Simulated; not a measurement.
# A series in volume ratio on BaS

All results are calculated. Plane-wave density functional theory, PAW datasets, Gaussian smearing 0.05 eV: equation of state, the given cell scaled in volume with shape and atoms relaxed at each volume.

The cell before it is scaled or strained (space group F-43m, No. 216):
```
BaS
1.0
      0.0000     3.4687     3.4687
      3.4687     0.0000     3.4687
      3.4687     3.4687     0.0000
Ba S
1 1
Direct
  0.00000 0.00000 0.00000
  0.25000 0.25000 0.25000
```

Settings of every row: paw set soft_2; functional PBEsol; spin treatment none; moment partition spheres; spin axis none; wave cutoff 420 eV; k mesh 8x8x8; symmetry use detected.

Atom hubbard u: 0 on all atoms.

Limits: no spin-orbit coupling, which can matter with elements this heavy; the cell comes from a prototype or a list of computed structures and needn't be the stable phase.

```csv
row,volume ratio,V (Å³/atom),energy above given cell (meV per atom),pressure (GPa)
1,0.96,40.066,6.58,1.315
2,0.98,40.9,1.57,0.62
3,1,41.735,0,-0.008
4,1.02,42.57,?,?
5,1.04,43.404,5.91,-1.09
```

Question: what energy above given cell and pressure should row 4 give?

Worked fit of energy above given cell. Take u = (V_r/V)^(2/3) − 1 with V_r = 41.317 Å³ an atom, which is twice the finite (Eulerian) strain; such expansions in the strain, on which the Birch-Murnaghan equation of state is built, carry the rest volume and the bulk modulus. The shown rows have u = 0.02071, 0.00679, -0.00669, -0.03232. Least squares give energy above given cell = 0.376 + 115.7 × u + 8877.6 × u² meV per atom; a straight line predicts inner rows, each left out in turn, worse (root mean square 3.9 against 0.0018 meV per atom). All shown rows lie on it to the printed digit. Its lowest point lies at u = -0.0065, or V = 41.72 Å³ an atom, and the curvature there gives the bulk modulus with shape and atoms relaxed, B = (4/9)(1 + u)² E″(u)/V = 29.9 GPa. The withheld row has u = -0.01972, so the fit gives 0.376 + 115.7 × (-0.01972) + 8877.6 × (-0.01972)² = 1.55 meV per atom.

The calculation gave 1.55 meV per atom. The fit meets it to the printed digit.

Worked fit of pressure. Take u = (V_r/V)^(2/3) − 1 with V_r = 41.317 Å³ an atom, which is twice the finite (Eulerian) strain; such expansions in the strain, on which the Birch-Murnaghan equation of state is built, carry the rest volume and the bulk modulus. The shown rows have u = 0.02071, 0.00679, -0.00669, -0.03232. Least squares give pressure = 0.2985 + 46.682 × u + 115.2 × u² GPa; a straight line predicts inner rows, each left out in turn, worse (root mean square 0.051 against 0.0016 GPa). The rows lie off it by 0.000, -0.001, 0.001, 0.000. The pressure vanishes at u = -0.0065, or V = 41.72 Å³ an atom, and there the bulk modulus with shape and atoms relaxed is B = −V dP/dV = (2/3)(1 + u) dP/du = 29.9 GPa. The withheld row has u = -0.01972, so the fit gives 0.2985 + 46.682 × (-0.01972) + 115.2 × (-0.01972)² = -0.577 GPa.

The calculation gave -0.576 GPa. The fit lies 0.001 GPa (0.042 % of the column's range) below it, one unit of the last digit.

Run times: 5 of the runs behind this (PBEsol single point; inputs of 2 atoms) needed 2.1 to 10 s of wall time each (median 2.2 s), on 4 threads (processor not recorded). Launch command: `dft run input.yaml --threads 4 --pin off --max-ram 4096MiB --backend cpu --events-out ev --progress --plain --runs-dir out`. The program was a development build.
